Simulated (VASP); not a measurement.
Input of a VASP 6.6.1 run:

The input INCAR:

```
SYSTEM = H
ALGO = Fast
EDIFF = 1E-6
ENCUT = 400
GGA = PE
ISIF = 2
ISMEAR = 0
ISYM = 0
IVDW = 11
LASPH = .TRUE.
LCHARG = .FALSE.
LREAL = .FALSE.
LWAVE = .FALSE.
NELM = 60
PREC = Accurate
SIGMA = 0.01
```

File KPOINTS:

```
k-points
0
G
  1 1 1
  0 0 0
```

The input POSCAR:

```
H                                       
1.0
   11.1715072411      0.0000000000      0.0000000000
    0.0000000000     11.6715072411      0.0000000000
    0.0000000000      0.0000000000     12.1715072411
  H             
     2
Selective dynamics
Direct
     0.5029840055999983    0.4878045314999966    0.5275852130999965   F   F   F
     0.4972158830805482    0.5196554777098372    0.4742661171400267   T   T   T
```

Potentials or basis: VASP PAW PBE potentials, release 64 (H).

Run with:

```sh
$ cat potpaw_PBE.64/H/POTCAR > POTCAR
$ mpirun -np 4 vasp_gam > vasp.out
```

(1) What does it give for the dispersion energy per atom?

(2) What does it give for the gap between the frontier levels?

Results:

(1) 0.000 eV.

(2) 10.17 eV.

The PBE+D3 single point behind this (2 atoms in its input) took 11 s on 4 MPI ranks of AMD EPYC 9R45 (Zen 5). The host was shared, so the time is rough.
